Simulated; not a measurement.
# Diffusion barrier of Na in Si, part 2 of 2

How high is the barrier in Si when interstitial Na hops to an equivalent place? Supercell of 54 sites with charge +1; relaxed ends, then a climbing-image band.

DFT PBE, scalar-relativistic, plane waves, PAW.

## Step 5: The log goes on: Na interstitial, charge +1, atoms relaxed

Output, continued, cut to the lines that bear on the results:

```text
[...]
--- Relaxed structure (5 steps of the walk, 5 accepted, 0 SCFs on fresh bases) ---
  F+E_penalty+E_count = -35824.41908177 eV   max|allowed force component| = 7.264e-3 eV/Å
  atoms:
    - { symbol: Si, position: [0.2504568376713044, 0.917061933323797, 0.25081122461273814] }
    - { symbol: Si, position: [0.25043585063482093, 0.5814996219957204, 0.2508096813496619] }
[...]
    - { symbol: Si, position: [0.8324325497647695, 0.49986362963816966, 0.5001258419581636] }
    - { symbol: Si, position: [0.8301253809604567, 0.1696247634428668, 0.830400932593476] }
    - { symbol: Si, position: [0.8301056226371256, 0.8302055784954708, 0.8305948306934209] }
    - { symbol: Si, position: [0.8300824860599776, 0.5088924642319999, 0.8305662887270331] }
    - { symbol: Na, position: [-0.0001867923628665182, -9.584339671900756e-5, 0.00017892489852145313] }
```

It took 30 s on 8 threads of AMD EPYC 9R45 (Zen 5), shared host; peak memory 7.5 GiB.

Step by step:

```csv
step,energy from step 1 (eV/cell),largest force component (eV/Å)
1,0.0000,1.7298
2,-0.7187,0.8266
3,-0.8084,0.1369
4,-0.8123,0.0073
5,-0.8123,0.0073
```

Step 1 is the start. Step 5 solves the same geometry again.

The largest move, 0.14 Å, is shared by several atoms, Na55 among them.

## Step 6: The band, a jump of 2.37 Å

The first end is the relaxed cell above; the second is its image under a symmetry operation of the host.

Contents of input.yaml:

```yaml
crystal:
  lattice:
    - [-8.2051406323, 0.0, 8.2051406323]
    - [-8.2051406323, -8.2051406323, 0.0]
    - [0.0, -8.2051406323, 8.2051406323]
  atoms:
    - { symbol: Si, position: [0.2506616643, 0.9171860745, 0.2506354073] }
    - { symbol: Si, position: [0.2506406773, 0.5816237631, 0.2506338641] }
    - { symbol: Si, position: [0.2500956436, 0.2500563231, 0.2499406293] }
    - { symbol: Si, position: [0.2506663833, 0.9172027622, 0.5815598071] }
    - { symbol: Si, position: [0.2504763766, 0.58319956, 0.5831944578] }
    - { symbol: Si, position: [0.2506364825, 0.2506237033, 0.581583149] }
    - { symbol: Si, position: [0.264399791, 0.9119031965, 0.9118719609] }
    - { symbol: Si, position: [0.2506388753, 0.5816202014, 0.9171753181] }
    - { symbol: Si, position: [0.2506301859, 0.2506191525, 0.9172145768] }
    - { symbol: Si, position: [0.5816653916, 0.9171536442, 0.2506252596] }
    - { symbol: Si, position: [0.5831961098, 0.5831843147, 0.2505092717] }
    - { symbol: Si, position: [0.5816409649, 0.2506289614, 0.2506366651] }
    - { symbol: Si, position: [0.5820427648, 0.917939699, 0.5820776676] }
    - { symbol: Si, position: [0.5832009912, 0.5831895581, 0.5831795707] }
    - { symbol: Si, position: [0.5832080499, 0.2504736857, 0.5831913444] }
    - { symbol: Si, position: [0.5820205379, 0.9179465919, 0.9180421954] }
    - { symbol: Si, position: [0.5819790109, 0.5819889146, 0.9180633063] }
    - { symbol: Si, position: [0.5816335433, 0.2506308165, 0.9171657825] }
    - { symbol: Si, position: [0.9119098241, 0.9119026595, 0.2643770982] }
    - { symbol: Si, position: [0.9171699786, 0.5816432398, 0.250627539] }
    - { symbol: Si, position: [0.9171939212, 0.2506526067, 0.2506401493] }
    - { symbol: Si, position: [0.9178925287, 0.9179051058, 0.5821361905] }
    - { symbol: Si, position: [0.9179168929, 0.5820617208, 0.5820909444] }
    - { symbol: Si, position: [0.9172096224, 0.2506591668, 0.5815527941] }
    - { symbol: Si, position: [0.9119063802, 0.911901107, 0.9118570243] }
    - { symbol: Si, position: [0.9179237387, 0.582040209, 0.9180333447] }
    - { symbol: Si, position: [0.9119017467, 0.2644093242, 0.9118677634] }
    - { symbol: Si, position: [0.166787302, 0.1667850516, 0.1668256262] }
    - { symbol: Si, position: [0.1697437988, 0.830313801, 0.1697494316] }
    - { symbol: Si, position: [0.1667552641, 0.4997643834, 0.1667778034] }
    - { symbol: Si, position: [0.166805231, 0.1668040255, 0.4996221542] }
    - { symbol: Si, position: [0.1674094672, 0.8326428272, 0.500005718] }
    - { symbol: Si, position: [0.1674186841, 0.5000011536, 0.5000044721] }
    - { symbol: Si, position: [0.1697372587, 0.1697387206, 0.830284768] }
    - { symbol: Si, position: [0.1697505444, 0.8303160336, 0.8302397556] }
    - { symbol: Si, position: [0.1674195598, 0.4999988464, 0.8326425487] }
    - { symbol: Si, position: [0.499803543, 0.1667408914, 0.1667648108] }
    - { symbol: Si, position: [0.4999866551, 0.8326192107, 0.1675213767] }
    - { symbol: Si, position: [0.4999701268, 0.4999556877, 0.1675277511] }
    - { symbol: Si, position: [0.500001825, 0.167435099, 0.4999921891] }
    - { symbol: Si, position: [0.4999975403, 0.8326259662, 0.4999475213] }
    - { symbol: Si, position: [0.5000138803, 0.5000069453, 0.5000272959] }
    - { symbol: Si, position: [0.499998175, 0.1674361006, 0.8326371711] }
    - { symbol: Si, position: [0.509015514, 0.8303023884, 0.8303828167] }
    - { symbol: Si, position: [0.4999773175, 0.4999663583, 0.8326190391] }
    - { symbol: Si, position: [0.8303323681, 0.1697361179, 0.1697489866] }
    - { symbol: Si, position: [0.830343007, 0.8303126971, 0.1697073786] }
    - { symbol: Si, position: [0.8326310939, 0.4999748983, 0.1675177667] }
    - { symbol: Si, position: [0.8326492301, 0.1674208239, 0.4999955279] }
    - { symbol: Si, position: [0.8303238779, 0.8303425175, 0.5089900662] }
    - { symbol: Si, position: [0.8326373764, 0.4999877708, 0.4999500247] }
    - { symbol: Si, position: [0.8303302076, 0.1697489046, 0.8302251153] }
    - { symbol: Si, position: [0.8303104493, 0.8303297196, 0.8304190134] }
    - { symbol: Si, position: [0.8302873127, 0.5090166054, 0.8303904715] }
    - { symbol: Na, position: [1.80343e-05, 2.82978e-05, 3.1076e-06] }
total_charge: 1
basis:
  ecutwfc: 420
  xc_grid: 2
kpoints:
  mp_grid: { grid: [2, 2, 2], shift: [0.0, 0.0, 0.0] }
hamiltonian:
  xc: pbe
scf:
  occupations: { method: gaussian, width: 0.02 }
output:
  forces: true
neb:
  images: 5
  f_tol: 0.05
  max_iterations: 70
  order_check: false
  final_atoms:
    - { symbol: Si, position: [0.2530340523, 0.9196976116, 0.2529505167] }
    - { symbol: Si, position: [0.2530940807, 0.5802612794, 0.2530485653] }
    - { symbol: Si, position: [0.2530277229, 0.2409833946, 0.2529428619] }
    - { symbol: Si, position: [0.2529897949, 0.9196574825, 0.5743432672] }
    - { symbol: Si, position: [0.2507624464, 0.582564901, 0.5833411443] }
    - { symbol: Si, position: [0.2507576431, 0.2499988464, 0.5833288613] }
    - { symbol: Si, position: [0.2531403647, 0.919686199, 0.9135839017] }
    - { symbol: Si, position: [0.2531508059, 0.5802638821, 0.9135843468] }
    - { symbol: Si, position: [0.250786899, 0.2500443123, 0.9158055822] }
    - { symbol: Si, position: [0.5743925157, 0.9196702804, 0.2529143199] }
    - { symbol: Si, position: [0.5834047801, 0.5825638994, 0.2506961622] }
    - { symbol: Si, position: [0.5833942883, 0.2500011536, 0.2506907846] }
    - { symbol: Si, position: [0.5833913458, 0.9173571728, 0.5833276153] }
    - { symbol: Si, position: [0.5833989153, 0.5825791761, 0.5833378054] }
    - { symbol: Si, position: [0.5833814548, 0.2499930547, 0.5833060374] }
    - { symbol: Si, position: [0.5834605758, 0.9173807893, 0.9158119567] }
    - { symbol: Si, position: [0.5837313131, 0.5832149484, 0.9165077071] }
    - { symbol: Si, position: [0.5834570923, 0.2500251017, 0.9158155666] }
    - { symbol: Si, position: [0.9136396669, 0.9196839664, 0.2530935778] }
    - { symbol: Si, position: [0.9136375609, 0.5802510954, 0.253108218] }
    - { symbol: Si, position: [0.9158960483, 0.2500336417, 0.2507142943] }
    - { symbol: Si, position: [0.9159043611, 0.9173740338, 0.583385812] }
    - { symbol: Si, position: [0.9165647441, 0.5831959745, 0.5837111791] }
    - { symbol: Si, position: [0.9159085052, 0.2500122292, 0.5833833086] }
    - { symbol: Si, position: [0.9136964161, 0.9196873029, 0.9136259547] }
    - { symbol: Si, position: [0.9166425786, 0.5832591086, 0.9165685225] }
    - { symbol: Si, position: [0.9166307843, 0.2502356166, 0.91655553] }
    - { symbol: Si, position: [0.1653645651, 0.1680110854, 0.1652700271] }
    - { symbol: Si, position: [0.1715082817, 0.8380968035, 0.1714613725] }
    - { symbol: Si, position: [0.1715121677, 0.4855906758, 0.1714655699] }
    - { symbol: Si, position: [0.1654028915, 0.1679382792, 0.5012423889] }
    - { symbol: Si, position: [0.1653934648, 0.832060301, 0.5012556657] }
    - { symbol: Si, position: [0.1661766682, 0.4993762967, 0.5017501843] }
    - { symbol: Si, position: [0.1662316378, 0.1683762369, 0.8326994693] }
    - { symbol: Si, position: [0.1715229151, 0.8380973405, 0.8189562352] }
    - { symbol: Si, position: [0.1662399247, 0.4993710386, 0.8326966683] }
    - { symbol: Si, position: [0.5013306258, 0.167959791, 0.1652999886] }
    - { symbol: Si, position: [0.5013426586, 0.8320534081, 0.1652911379] }
    - { symbol: Si, position: [0.5017972486, 0.4993808475, 0.1661187565] }
    - { symbol: Si, position: [0.5002037277, 0.16680044, 0.5001388756] }
    - { symbol: Si, position: [0.5012671583, 0.8320948942, 0.5011971429] }
    - { symbol: Si, position: [0.5002064134, 0.4995263143, 0.5001419889] }
    - { symbol: Si, position: [0.5002230296, 0.1668156853, 0.8328240616] }
    - { symbol: Si, position: [0.5018164795, 0.8328139255, 0.832697926] }
    - { symbol: Si, position: [0.5018200105, 0.4993473933, 0.832693184] }
    - { symbol: Si, position: [0.8327677282, 0.1683797986, 0.1661580152] }
    - { symbol: Si, position: [0.8189978448, 0.838098893, 0.1714763091] }
    - { symbol: Si, position: [0.8327634756, 0.4993691835, 0.1661675508] }
    - { symbol: Si, position: [0.8329034533, 0.1668104419, 0.5001537626] }
    - { symbol: Si, position: [0.832762286, 0.8327972378, 0.5017735263] }
    - { symbol: Si, position: [0.8327549166, 0.4993408332, 0.5017805392] }
    - { symbol: Si, position: [0.8327740907, 0.1683567602, 0.8327057943] }
    - { symbol: Si, position: [0.8327776287, 0.8328463558, 0.8327080737] }
    - { symbol: Si, position: [0.8334259294, 0.4999436769, 0.8333927041] }
    - { symbol: Na, position: [0.083382773, -0.2500282978, 0.0833302257] }
```

Started as:

```
> dft run input.yaml --threads 8 --pin off --max-ram 20480MiB --backend cpu --events-out ev --progress --plain --runs-dir out
```

The log of the run, cut to the lines that bear on the results:

```text
Warning: neb: disabling space-group detection — the band's intermediate images generally break the endpoint symmetry, so no spatial operation reduces the k-mesh or symmetrises the density, except that a semilocal band can use its path's symmetry ahead of convergence; time reversal is [...]
Warning: RAYON_NUM_THREADS=8 ignored (pool sized by the plan → 8); use --threads N
[...]
[... 3 set-up lines as earlier in the session ...]
[...]
Symmetry: 1 space group operations
k-points: 8
[...]
SCF iter   1: F=—  HF=-35824.451365 eV  |F-HF|=—  |Δ(HF+E_count)|=         —  Δρ=2.29e-3  dr2=1.42e-1  ethr=1.77e-3  ⟨swp⟩=6.0  Hψ=6120  notcnv=0  defer=198
[...]
NSCF: frozen V_eff on 8 k-points
NEB image 6
[...]
NSCF: frozen V_eff on 8 k-points
NEB end point (image 0): max|allowed force component| = 7.249e-3 eV/Å (the criterion of neb.relax_end_points is 1.000e-2)
NEB end point (image 6): max|allowed force component| = 7.245e-3 eV/Å (the criterion of neb.relax_end_points is 1.000e-2)
NEB image 1
[...]
NEB image 2
[...]
SCF iter   4: F=—  HF=-35823.103802 eV  |F-HF|=—  |Δ(HF+E_count)|=   3.96e-4  Δρ=1.12e-4  dr2=1.13e-4  ethr=1.16e-6  ⟨swp⟩=2.0  Hψ=1800  notcnv=0  defer=394
```

## Step 7: More of the same log: climbing-image band for the jump of Na by 2.37 Å

The log, continued, cut to the lines that bear on the results:

```text
SCF iter   5: F=—  HF=-35823.103827 eV  |F-HF|=—  |Δ(HF+E_count)|=   2.49e-5  Δρ=2.33e-5  dr2=8.20e-6  ethr=5.03e-8  ⟨swp⟩=2.0  Hψ=1746  notcnv=0  defer=394
[...]
NEB image 3
[...]
NEB image 4
[...]
NEB image 5
[...]
SCF iter   7: F=-35823.941650 eV  HF=-35823.941650 eV  |F-HF|=1.68e-8  |Δ(HF+E_count)|=   8.89e-7  Δρ=1.53e-6  dr2=4.57e-8  ethr=4.46e-11  ⟨swp⟩=4.0  Hψ=4048  notcnv=0
[...]
    - { symbol: Si, position: [0.8326975756349506, 0.49969772904365817, 0.500404077874981] }
    - { symbol: Si, position: [0.8325699125643886, 0.16361486246036083, 0.8325375328022877] }
    - { symbol: Si, position: [0.8302694341934536, 0.8257253262756371, 0.8302362763445699] }
    - { symbol: Si, position: [0.8370477356865905, 0.48895282312599697, 0.8370143623511982] }
    - { symbol: Na, position: [0.041699736321680676, -0.12500009867373293, 0.04166669474519517] }
```

Run time: 2.9 min. Hardware: 8 threads of AMD EPYC 9R45 (Zen 5), shared host; peak memory 13 GiB.

## Step 8: What the band shows

Images 0 and 6 are the ends. Energies count from image 0; the path length is the program's own measure over all atoms.

| image | path (Å) | energy (eV) | Na55 x y z (Å) | band force (eV/Å) |
| --- | --- | --- | --- | --- |
| 0 | 0.000 | 0.0000 | 0.00 0.00 0.00 | - |
| 1 | 0.464 | 0.1944 | 0.17 0.17 0.17 | 0.013 |
| 2 | 0.928 | 0.7851 | 0.42 0.42 0.42 | 0.007 |
| 3* | 1.391 | 1.1218 | 0.68 0.68 0.68 | 0.006 |
| 4 | 1.855 | 0.7851 | 0.95 0.95 0.95 | 0.007 |
| 5 | 2.319 | 0.1944 | 1.20 1.20 1.20 | 0.013 |
| 6 | 2.783 | 0.0000 | 1.37 1.37 1.37 | - |

The star marks the climbing image.

image, energy (eV) and a bar:
```
        0      0.000 
        1      0.194 #####
        2      0.785 #####################
        3      1.122 ##############################
        4      0.785 #####################
        5      0.194 #####
        6      0.000
```

How the highest energy settled:

```csv
iteration,highest image above image 0 (eV),largest band force (eV/Å)
1,1.7134,1.473
2,1.1967,0.536
3,1.1231,0.058
4,1.1218,0.013
```

Positions (Å) of images 0, 3, 6:

```xyz
55
Lattice="-8.205 0.000 8.205 -8.205 -8.205 0.000 0.000 -8.205 8.205" Properties=species:S:1:pos:R:3 pbc="T T T" image=0 dE=0.0000
Si   -9.582   -9.582    4.113
Si   -6.829   -6.829    4.113
Si   -4.104   -4.103    4.103
Si   -9.583  -12.298    6.829
Si   -6.840   -9.570    6.840
Si   -4.113   -6.828    6.828
Si   -9.652  -14.964    9.651
Si   -6.829  -12.298    9.582
Si   -4.113   -9.582    9.582
Si  -12.298   -9.582    6.829
Si   -9.570   -6.841    6.841
Si   -6.829   -4.113    6.829
Si  -12.308  -12.308    9.552
Si   -9.570   -9.570    9.570
Si   -6.840   -6.840    9.570
Si  -12.307  -15.065   12.308
Si   -9.551  -12.308   12.308
Si   -6.829   -9.582   12.298
Si  -14.965   -9.652    9.652
Si  -12.298   -6.829    9.582
Si   -9.582   -4.113    9.582
Si  -15.063  -12.308   12.308
Si  -12.308   -9.552   12.308
Si   -9.583   -6.828   12.298
Si  -14.965  -14.964   14.964
Si  -12.307  -12.308   15.064
Si   -9.652   -9.652   14.964
Si   -2.737   -2.737    2.737
Si   -8.206   -8.206    2.786
Si   -5.469   -5.469    2.737
Si   -2.737   -5.468    5.468
Si   -8.206  -10.935    5.476
Si   -5.476   -8.205    5.476
Si   -2.785   -8.205    8.205
Si   -8.206  -13.625    8.205
Si   -5.476  -10.935    8.206
Si   -5.469   -2.736    5.469
Si  -10.934   -8.206    5.477
Si   -8.205   -5.477    5.477
Si   -5.476   -5.476    8.205
Si  -10.934  -10.934    8.205
Si   -8.205   -8.205    8.205
Si   -5.476   -8.206   10.934
Si  -10.989  -13.626   10.990
Si   -8.205  -10.934   10.934
Si   -8.206   -2.786    8.206
Si  -13.626   -8.205    8.206
Si  -10.934   -5.477    8.206
Si   -8.206   -5.476   10.935
Si  -13.626  -10.989   10.989
Si  -10.934   -8.205   10.934
Si   -8.206   -8.205   13.625
Si  -13.626  -13.627   13.627
Si  -10.989  -10.990   13.626
Na    0.000    0.000    0.000
55
Lattice="-8.205 0.000 8.205 -8.205 -8.205 0.000 0.000 -8.205 8.205" Properties=species:S:1:pos:R:3 pbc="T T T" image=3 dE=1.1218
Si   -9.661   -9.660    4.154
Si   -6.869   -6.869    4.116
Si   -4.163   -4.163    4.042
Si   -9.661  -12.257    6.750
Si   -6.840   -9.568    6.843
Si   -4.111   -6.837    6.840
Si   -9.723  -14.949    9.667
Si   -6.869  -12.295    9.541
Si   -4.111   -9.570    9.574
Si  -12.257   -9.661    6.750
Si   -9.568   -6.840    6.843
Si   -6.837   -4.111    6.840
Si  -12.310  -12.310    9.564
Si   -9.568   -9.568    9.571
Si   -6.839   -6.839    9.572
Si  -12.310  -15.051   12.306
Si   -9.553  -12.264   12.352
Si   -6.837   -9.570   12.300
Si  -14.949   -9.723    9.667
Si  -12.295   -6.869    9.541
Si   -9.571   -4.111    9.574
Si  -15.052  -12.310   12.306
Si  -12.264   -9.553   12.352
Si   -9.571   -6.837   12.300
Si  -14.949  -14.949   14.893
Si  -12.264  -12.264   15.063
Si   -9.511   -9.510   15.105
Si   -2.779   -2.779    2.715
Si   -8.300   -8.299    2.885
Si   -5.533   -5.532    2.673
Si   -2.779   -5.490    5.426
Si   -8.197  -10.938    5.473
Si   -5.473   -8.206    5.478
Si   -2.748   -8.174    8.237
Si   -8.300  -13.525    8.111
Si   -5.473  -10.932    8.205
Si   -5.490   -2.779    5.426
Si  -10.938   -8.197    5.473
Si   -8.206   -5.472    5.478
Si   -5.475   -5.475    8.208
Si  -10.938  -10.938    8.214
Si   -8.204   -8.204    8.206
Si   -5.475   -8.203   10.936
Si  -10.991  -13.587   11.028
Si   -8.206  -10.932   10.938
Si   -8.174   -2.748    8.237
Si  -13.525   -8.299    8.111
Si  -10.932   -5.472    8.205
Si   -8.203   -5.475   10.936
Si  -13.588  -10.991   11.028
Si  -10.932   -8.206   10.938
Si   -8.174   -8.174   13.662
Si  -13.588  -13.587   13.625
Si  -10.880  -10.880   13.736
Na    0.683    0.684    0.684
55
Lattice="-8.205 0.000 8.205 -8.205 -8.205 0.000 0.000 -8.205 8.205" Properties=species:S:1:pos:R:3 pbc="T T T" image=6 dE=0.0000
Si   -9.622   -9.622    4.152
Si   -6.838   -6.837    4.153
Si   -4.053   -4.053    4.152
Si   -9.622  -12.258    6.788
Si   -6.838   -9.566    6.844
Si   -4.109   -6.838    6.844
Si   -9.623  -15.042    9.573
Si   -6.838  -12.257    9.573
Si   -4.109   -9.566    9.572
Si  -12.259   -9.621    6.788
Si   -9.567   -6.837    6.844
Si   -6.838   -4.108    6.844
Si  -12.314  -12.313    9.573
Si   -9.567   -9.567    9.573
Si   -6.838   -6.837    9.573
Si  -12.315  -15.042   12.302
Si   -9.575  -12.305   12.310
Si   -6.839   -9.566   12.302
Si  -15.043   -9.623    9.573
Si  -12.258   -6.838    9.573
Si   -9.567   -4.109    9.572
Si  -15.042  -12.314   12.302
Si  -12.306   -9.575   12.310
Si   -9.567   -6.838   12.302
Si  -15.043  -15.043   14.993
Si  -12.307  -12.306   15.042
Si   -9.574   -9.574   15.042
Si   -2.735   -2.735    2.713
Si   -8.284   -8.284    2.814
Si   -5.392   -5.391    2.814
Si   -2.735   -5.491    5.470
Si   -8.184  -10.940    5.470
Si   -5.461   -8.214    5.480
Si   -2.746   -8.214    8.196
Si   -8.284  -13.596    8.127
Si   -5.461  -10.930    8.196
Si   -5.492   -2.734    5.470
Si  -10.941   -8.183    5.470
Si   -8.215   -5.461    5.480
Si   -5.473   -5.472    8.208
Si  -10.940  -10.940    8.225
Si   -8.203   -8.202    8.208
Si   -5.473   -8.202   10.938
Si  -10.951  -13.666   10.950
Si   -8.215  -10.930   10.950
Si   -8.215   -2.745    8.196
Si  -13.597   -8.284    8.127
Si  -10.930   -5.461    8.196
Si   -8.203   -5.473   10.938
Si  -13.666  -10.950   10.950
Si  -10.930   -8.214   10.950
Si   -8.214   -8.214   13.665
Si  -13.667  -13.666   13.666
Si  -10.940  -10.940   13.676
Na    1.367    1.368    1.368
```

## Step 9: Summary of results

The summary covers parts 1 to 2. Changes of volume or cell count from the first structure of part 1.

| quantity | value |
| --- | --- |
| relaxed cell (conventional) | a = 5.470 Å, b = 5.470 Å, c = 5.470 Å, α = 90.00°, β = 90.00°, γ = 90.00° |
| space group (0.01 Å) | Fd-3m (No. 227) |
| volume | 20.46 Å³/atom |
| barrier forwards | 1.122 eV |
| barrier backwards | 1.122 eV |
| second end relative to first | 0.000 eV |
| highest image | 3 of 0 to 6, climbing |
| band iterations | 4 |
| neighbours of Na at the start; at the top | 4 Si at 2.50 Å, 1 Si at 2.78 Å, 5 Si at 2.79 Å; 6 Si at 2.46 Å |

What this shows: Relaxation raised the volume by 1.5 %. Along this path the system climbs 1.12 eV from the first end (43 kT at 300 K), which at an assumed attempt frequency of 10^13 s⁻¹ means a rate near 10^-6 s⁻¹. Both ends agree in energy to 1 meV. The input switches the test of curvatures off, so the top was not shown to be a first-order saddle. In a cell of 54 sites the barrier is good to about a tenth of an eV.
